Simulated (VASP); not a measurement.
# C: relaxed cell and band gap, by functional and dispersion

C, P6_3/mmc (no. 194), 4 atoms in the cell.

| Functional | Dispersion | Volume (Å³/atom) | Change from the starting volume (fraction) | Gap, path and mesh (eV) | Time (s) |
|---|---|---|---|---|---|
| rVV10 | in the functional | 8.77 | -0.003 | 0.00 | 122 |
| PBE | D3(BJ) | 8.74 | -0.006 | 0.00 | 21 |
| SCAN+rVV10 | in the functional | 8.58 | -0.024 | 0.00 | 408 |
| PBE | TS-HI | 8.76 | -0.004 | 0.00 | 110 |

Limits: A zero gap at this level doesn't show that the crystal is a metal.

## Input of the first row

INCAR.step1:
```
PREC = Accurate ; ENCUT = 600
EDIFF = 1E-7 ; ISMEAR = 0
SIGMA = 0.02 ; LREAL = False
LASPH = True ; GGA_COMPAT = False
ALGO = Normal ; NELM = 150
ISIF = 3 ; LWAVE = False
LCHARG = False ; GGA = ML
LUSE_VDW = True ; IVDW_NL = 2
BPARAM = 6.3 ; CPARAM = 0.0093
IBRION = 2 ; EDIFFG = -0.002
NSW = 60 ; KPAR = 4
```

INCAR.step2, as INCAR.step1 but for:
```
- NSW = 60
+ NSW = 40
```

INCAR.step3, as INCAR.step2 but for:
```
- ISIF = 3
- IBRION = 2
- EDIFFG = -0.002
- NSW = 40
+ ISIF = 2
+ NBANDS = 16
```

KPOINTS:
```
k-points
0
Gamma
  8 8 3
```

KPOINTS_OPT:
```
path GMKGALHA,LM,KH
8
line-mode
reciprocal
 0.0000000000  0.0000000000  0.0000000000  G
 0.5000000000  0.0000000000  0.0000000000  M

 0.5000000000  0.0000000000  0.0000000000  M
 0.3333333333  0.3333333333  0.0000000000  K

 0.3333333333  0.3333333333  0.0000000000  K
 0.0000000000  0.0000000000  0.0000000000  G

 0.0000000000  0.0000000000  0.0000000000  G
 0.0000000000  0.0000000000  0.5000000000  A

 0.0000000000  0.0000000000  0.5000000000  A
 0.5000000000  0.0000000000  0.5000000000  L

 0.5000000000  0.0000000000  0.5000000000  L
 0.3333333333  0.3333333333  0.5000000000  H

 0.3333333333  0.3333333333  0.5000000000  H
 0.0000000000  0.0000000000  0.5000000000  A

 0.5000000000  0.0000000000  0.5000000000  L
 0.5000000000  0.0000000000  0.0000000000  M

 0.3333333333  0.3333333333  0.0000000000  K
 0.3333333333  0.3333333333  0.5000000000  H
```

POSCAR.step1:
```
C
1.0
    2.4610000000      0.0000000000      0.0000000000
   -1.2305000000      2.1312885187      0.0000000000
    0.0000000000      0.0000000000      6.7080000000
C
4
Direct
    0.0000000000      0.0000000000      0.2500000000
    0.0000000000      0.0000000000      0.7500000000
    0.3333333333      0.6666666667      0.2500000000
    0.6666666667      0.3333333333      0.7500000000
```

Commands (each step's output is kept before the next begins):
```
cat potpaw_PBE.64/C/POTCAR > POTCAR
cp INCAR.step1 INCAR
cp POSCAR.step1 POSCAR
mpirun -np 4 vasp_std > vasp.out
cp CONTCAR POSCAR
rm WAVECAR CHG
cp INCAR.step2 INCAR
mpirun -np 4 vasp_std > vasp.out
cp CONTCAR POSCAR
rm WAVECAR CHG
cp INCAR.step3 INCAR
mpirun -np 4 vasp_std > vasp.out
```

Changes of the last row against the first:
```
(all steps)
- GGA = ML
- LUSE_VDW = True
- IVDW_NL = 2
- BPARAM = 6.3
- CPARAM = 0.0093
+ GGA = PE
+ IVDW = 21
```

VASP 6.6.1 took 122 s on 4 cores (AMD EPYC 9R45 (Zen 5)), a shared host.
